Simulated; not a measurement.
**Bi started on an O site next to an O vacancy in orthorhombic Pca2_1 HfO2, 95 atoms, charge −1**

Theory: DFT, PBEsol, PAW, plane waves.

Command:

```sh
dft run in.yaml --threads 8 --pin off --max-ram 118750MiB --runs-dir r --events-out ev --progress --plain --backend cuda --devices 0, --max-vram 170GiB
```

The input less its lattice and atoms:

```yaml
crystal:
  symmetry: { detect: false }
kpoints:
  mp_grid: { grid: [1, 1, 1], shift: [0.25, 0.25, 0.25] }
hamiltonian:
  xc: pbesol
total_charge: -1
scf:
  occupations: { method: fermi_dirac, width: 0.01 }
relax:
  f_tol: 0.03
  max_steps: 80
  escape_saddle: false
  adjacent_minimum: "off"
output:
  forces: true
  eigenvalues: true
  populations: true
  charged_corrections: { epsilon: 28 }
```

Start:

```xyz
95
Lattice="10.4566 0.0000 0.0000 0.0000 10.0346 0.0000 0.0000 0.0000 10.0831" Properties=species:S:1:pos:R:3 pbc="T T T"
Hf    0.1902    1.3536    1.2355
Hf    0.1726    1.3539    6.2499
Hf    0.1568    6.3745    1.2470
Hf    0.1835    6.3472    6.2435
Hf    5.4051    1.3453    1.2459
Hf    5.4051    1.3472    6.2765
Hf    5.3907    6.3870    1.2141
Hf    5.4315    6.4050    6.2768
Hf    5.0324    3.6598    3.7777
Hf    5.0707    3.6716    8.7696
Hf    5.0360    8.6718    3.7621
Hf    5.0420    8.7142    8.8251
Hf   10.2945    3.6478    3.7595
Hf   10.2838    3.6582    8.8041
Hf   10.2853    8.7170    3.7637
Hf   10.2984    8.6723    8.7939
Hf    2.8209    3.6668    1.2414
Hf    2.7923    3.7089    6.3025
Hf    2.8321    8.7023    1.2258
Hf    2.8294    8.6512    6.3123
Hf    8.0399    3.6748    1.2291
Hf    8.0399    3.6777    6.2996
Hf    8.0267    8.6897    1.3138
Hf    8.0463    8.6728    6.2910
Hf    2.4611    1.3296    3.7806
Hf    2.4455    1.3209    8.8131
Hf    2.4404    6.3620    3.7827
Hf    2.4716    6.3523    8.7903
Hf    7.6613    1.3131    3.7651
Hf    7.6606    1.3297    8.8335
Hf    7.6451    6.3891    3.7785
Hf    7.6701    6.3417    8.8068
O     1.9014    0.3353    0.5608
O     1.9363    0.3743    5.5858
O     1.9228    5.3752    0.5788
O     1.9349    5.3795    5.5761
O     7.1685    0.3898    0.5681
O     7.1490    0.3545    5.6025
O     7.1386    5.3634    0.5783
O     7.1644    5.3599    5.5902
O     3.3181    4.6586    3.0733
O     3.3083    4.6493    8.1137
O     3.3087    9.7146    3.0299
O     3.3198    9.6817    8.0750
O     8.5502    4.6678    3.0817
O     8.5697    4.6586    8.1057
O     8.5364    9.6608    3.0659
O     8.5623    9.6720    8.1430
O     4.5208    4.6264    0.5434
O     4.5807    9.6374    0.5487
O     4.5340    9.6803    5.6118
O     9.7504    4.6573    0.5433
O     9.7937    4.6410    5.6224
O     9.7567    9.6956    0.5506
O     9.7872    9.6430    5.5836
O     0.6569    0.3823    3.0742
O     0.7053    0.4029    8.1182
O     0.6936    5.3767    3.1167
O     0.7112    5.3555    8.1265
O     5.8889    0.3308    3.0717
O     5.8979    0.3648    8.1040
O     5.9264    5.4028    3.0566
O     5.9110    5.3993    8.1186
O     4.0342    2.2854    2.5398
O     4.0274    2.3128    7.5410
O     4.0195    7.3403    2.4951
O     4.0097    7.3222    7.5617
O     9.2266    2.2836    2.5119
O     9.2549    2.2792    7.5518
O     9.2241    7.3331    2.5106
O     9.2266    7.3043    7.5576
O     1.3835    2.7173    2.5016
O     1.3864    2.7131    7.5771
O     1.3344    7.6943    2.4951
O     1.3970    7.7454    7.5431
O     6.6228    2.7208    2.5152
O     6.5989    2.7147    7.5488
O     6.6212    7.7095    2.5278
O     6.6106    7.6893    7.5512
O     1.2454    2.7015    5.0846
O     1.2354    2.7045   10.0548
O     1.2298    7.7446    5.0210
O     1.2119    7.7028    0.0182
O     6.4614    2.7094    5.0327
O     6.4686    2.7024   10.0449
O     6.4386    7.7117    5.0239
O     6.4958    7.7505   10.0668
O     3.8384    2.3109    0.0137
O     3.8352    7.3080    5.0685
O     3.8690    7.3111    0.0366
O     9.0798    2.2999    5.0284
O     9.0647    2.3089    0.0250
O     9.0986    7.3106    5.0603
O     9.0699    7.3405   10.0805
Bi    4.5325    4.6558    5.5923
```

Steps:

```csv
step,energy less the first (eV),largest force component (eV/Å)
start,0.000,17.611
1,-8.033,6.419
2,-12.422,2.565
3,-13.338,0.548
4,-13.660,0.642
5,-13.755,0.199
6,-13.773,0.115
7,-13.784,0.225
8,-13.809,0.152
9,-13.819,0.111
10,-13.829,0.042
11,-13.831,0.079
12,-13.835,0.108
13,-13.841,0.089
14,-13.848,0.095
15,-13.852,0.065
16,-13.855,0.034
17,-13.856,0.020
```

End:

```
Hf O Bi
1.0
    10.45658    0.00000    0.00000
     0.00000   10.03455    0.00000
     0.00000    0.00000   10.08314
Hf O Bi
32 62 1
Direct
  0.01661 0.13215 0.12325
  0.00730 0.13425 0.62389
  0.01742 0.63141 0.12251
  0.01779 0.63466 0.61966
  0.51968 0.13317 0.11653
  0.51470 0.13771 0.62185
  0.52267 0.62693 0.11167
  0.52323 0.69733 0.61339
  0.48627 0.36080 0.34594
  0.48020 0.36691 0.87774
  0.48135 0.87013 0.35755
  0.48214 0.86818 0.87865
  0.98066 0.36660 0.37397
  0.97875 0.36534 0.87250
  0.98814 0.86262 0.36739
  0.98534 0.86239 0.87110
  0.26339 0.36242 0.12003
  0.24239 0.35156 0.62655
  0.26594 0.86143 0.12099
  0.26302 0.87177 0.62372
  0.76911 0.36482 0.12223
  0.75621 0.37750 0.62106
  0.76731 0.86588 0.12148
  0.77730 0.86955 0.61747
  0.23337 0.13461 0.37220
  0.23001 0.12997 0.87302
  0.23717 0.62957 0.37184
  0.23376 0.62955 0.87371
  0.73660 0.13009 0.37250
  0.73430 0.13139 0.87013
  0.73563 0.63644 0.36712
  0.73322 0.63547 0.87873
  0.18361 0.03329 0.05670
  0.18644 0.04205 0.55879
  0.18659 0.53792 0.06169
  0.18698 0.53348 0.55544
  0.68590 0.03670 0.05294
  0.68978 0.03932 0.56179
  0.70383 0.54630 0.07461
  0.70449 0.57328 0.55750
  0.31257 0.45802 0.30662
  0.29967 0.44687 0.83737
  0.31201 0.96140 0.30380
  0.31023 0.95630 0.81320
  0.81532 0.46045 0.30954
  0.80592 0.46374 0.80615
  0.81740 0.95862 0.30323
  0.82081 0.96482 0.80004
  0.44025 0.44449 0.08303
  0.43494 0.95917 0.06042
  0.43616 0.96368 0.55464
  0.93905 0.46012 0.05531
  0.93502 0.46273 0.55810
  0.93571 0.96248 0.05267
  0.93855 0.96565 0.54733
  0.06504 0.03786 0.30561
  0.06451 0.03135 0.80061
  0.06455 0.53774 0.30795
  0.06165 0.53526 0.80492
  0.56830 0.03572 0.29745
  0.56157 0.03648 0.81032
  0.56992 0.53724 0.30228
  0.55366 0.55423 0.88561
  0.37716 0.21609 0.24730
  0.36417 0.20972 0.74284
  0.38320 0.72422 0.24284
  0.38299 0.73317 0.74804
  0.88323 0.22865 0.24829
  0.87714 0.23288 0.74685
  0.88393 0.72833 0.24394
  0.88455 0.72994 0.74516
  0.13118 0.27187 0.24931
  0.11844 0.26484 0.75375
  0.13380 0.76775 0.24708
  0.13303 0.76681 0.74670
  0.63625 0.26483 0.23924
  0.63460 0.26149 0.75006
  0.62945 0.76968 0.24071
  0.63814 0.77905 0.75089
  0.10943 0.26453 0.49815
  0.11598 0.26779 0.99855
  0.12284 0.77156 0.49725
  0.11829 0.76701 0.99713
  0.61289 0.25143 0.47825
  0.62176 0.27352 0.99540
  0.63151 0.79797 0.48085
  0.62333 0.77891 0.99755
  0.36986 0.22358 0.99579
  0.36818 0.73993 0.49151
  0.36739 0.72585 0.99723
  0.86168 0.23408 0.49896
  0.86846 0.22743 0.99747
  0.87924 0.73365 0.49148
  0.87033 0.72897 0.99594
  0.48092 0.44400 0.60472
```

The calculation finished and met its thresholds.

Time: 20 s of wall time on one NVIDIA GB200 with 8 processor threads, on a host shared with other runs; peak host memory 2.1 GiB.

Task: How much energy did the relaxation gain, and which atom moved most?

Result: 13.86 eV in 17 steps, from a start with small random displacements; atom 63 (O) moved 0.84 Å, the median atom 0.08 Å (drift of the whole cell removed).

The one k point has no symmetry partners, which can distort the end along one axis.
